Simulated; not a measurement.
All numbers below come from DFT PBE, scalar-relativistic, plane waves, PAW. Cutoff 420 eV, Γ-centred meshes of about 0.25 Å⁻¹ or finer for metals and 0.3 Å⁻¹ for insulators (2π included), Gaussian smearing. No spin polarisation.

This relaxed Ba3InBP2 cell comes from a structure search over trial cells.

Space group R32:H (No. 155). a = 8.405 Å, b = 8.405 Å, c = 12.578 Å, α = 90.00°, β = 90.00°, γ = 120.00°
```json
{"atom": "Ba", "site": "9e", "symmetry": ".2", "x": "0.9757", "y": "0.6667", "z": "0.1667"}
{"atom": "In", "site": "3a", "symmetry": "32", "x": "0.0000", "y": "0.0000", "z": "0.0000"}
{"atom": "B", "site": "3b", "symmetry": "32", "x": "0.3333", "y": "0.6667", "z": "0.1667"}
{"atom": "P", "site": "6c", "symmetry": "3.", "x": "0.3333", "y": "0.6667", "z": "0.3082"}
```

Task: Does it survive phonon and random-displacement tests?

Result: As far as tested, yes. The phonons at Γ show no imaginary mode. (Phonon run: 6×6×6 k mesh, Gaussian smearing of 0.10 eV.) After random moves of the atoms it relaxes back. Other q points weren't tested. The optical modes at Γ run from 46 to 1079 cm⁻¹. Ba is surrounded by 1 B at 3.01 Å, 2 In at 3.42 Å and 4 P at 3.49–3.62 Å; In is surrounded by 6 Ba at 3.42 Å; B is surrounded by 2 P at 1.78 Å and 3 Ba at 3.01 Å; around P lie 1 B at 1.78 Å, 6 Ba at 3.49–3.62 Å and 1 P at 3.56 Å.

Phonons of metals hang on the k mesh and the smearing.

Wall time of the runs, where recorded: PBE cell relaxation (7 atoms), 1.9 min on one thread; PBE phonon run, 5.6 min on 3 threads. They ran on Intel Xeon 6975P-C (Granite Rapids). Launch command of the longer: `dft run input.yaml --threads 3 --pin off --max-ram 7680MiB --backend cpu --events-out ev --progress --plain --runs-dir out`. Each time covers all that its run computed. The hosts were shared, and the program was a development build.
